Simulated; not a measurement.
These are results of DFT PBE, scalar-relativistic, plane waves, PAW, and for the lanthanide a 4f-in-core norm-conserving potential, not measurements. All cells share a 630 eV cutoff and Γ-centred k meshes spaced about 0.3 Å⁻¹ or finer (0.25 for metals, 2π included). No spin polarisation in the final relaxations.

All energies are static (0 K, no zero-point motion). All come from trial cells, and lower structures may exist.

**Question.** Order these relaxed structures of DyY₂O by energy, lowest first, with the energy over the lowest of them.
A. Space group P4/nmm (No. 129), tetragonal, a = 4.453 Å, c = 10.716 Å. Y on a site of symmetry 4mm is surrounded by 1 O at 2.22 Å, 5 Dy at 3.49–3.58 Å and 4 Y at 3.59 Å; Y on a site of symmetry -4m2 has 4 O at 2.31 Å, 4 Y at 3.15 Å and 4 Y at 3.59 Å; around Dy lie 5 Y at 3.49–3.58 Å and 4 Dy at 3.77 Å; O has 5 Y at 2.22–2.31 Å.
B. Space group R-3m (No. 166), trigonal, a = 3.517 Å, c = 26.078 Å. Y has 3 O at 2.45 Å, 9 Y at 3.41–3.52 Å and 3 Dy at 3.60 Å; Dy is surrounded by 6 Dy at 3.52 Å and 6 Y at 3.60 Å; O is surrounded by 6 Y at 2.45 Å.
C. Space group Immm (No. 71), orthorhombic, a = 3.587 Å, b = 4.772 Å, c = 10.912 Å. Around Y lie 2 O at 2.45 Å, 1 Y at 3.34 Å, 4 Dy at 3.42 Å, 6 Y at 3.59–3.66 Å and 1 Dy at 3.79 Å; Dy is surrounded by 2 O at 2.39 Å, 8 Y at 3.42 Å, 2 Dy at 3.59 Å and 2 Y at 3.79 Å; O has 2 Dy at 2.39 Å and 4 Y at 2.45 Å.

**Answer.** C (0 meV/atom), B (34 meV/atom), A (121 meV/atom). Forms: C Immm; B R-3m; A P4/nmm. Counting Dy or Y atoms around O (for each partner element, those within 1.25 times its shortest distance or 1.15 times the sum of covalent radii, where it is the nearest in units of that sum or under 1.3): C has O 6; B has O 6; A has O 5.

In Immm, R-3m an odd number of valence electrons (the lanthanide is held trivalent, its 4f shell in the core) allows no gap without spin; another valence of the lanthanide, a larger cell or a magnetic state could open one. With atoms moved at random, Immm came back. Without a clear test, and held by symmetry: R-3m and P4/nmm. Some types were kept out of the candidates beforehand, so the set may lack a known form.

The lanthanide is trivalent by construction, without f bands, f moments or other valences.

Run times: 6 of the runs behind this (PBE cell relaxation; inputs of 4 to 8 atoms) took 59 s to 3.2 min of wall time each (median 1.8 min), on one thread of Intel Xeon 6975P-C (Granite Rapids). Launch command: `dft run input.yaml --threads 1 --pin off --max-ram 2816MiB --backend cpu --events-out ev --progress --plain --runs-dir out`. The hosts were shared, so the times are rough. The program was a development build.
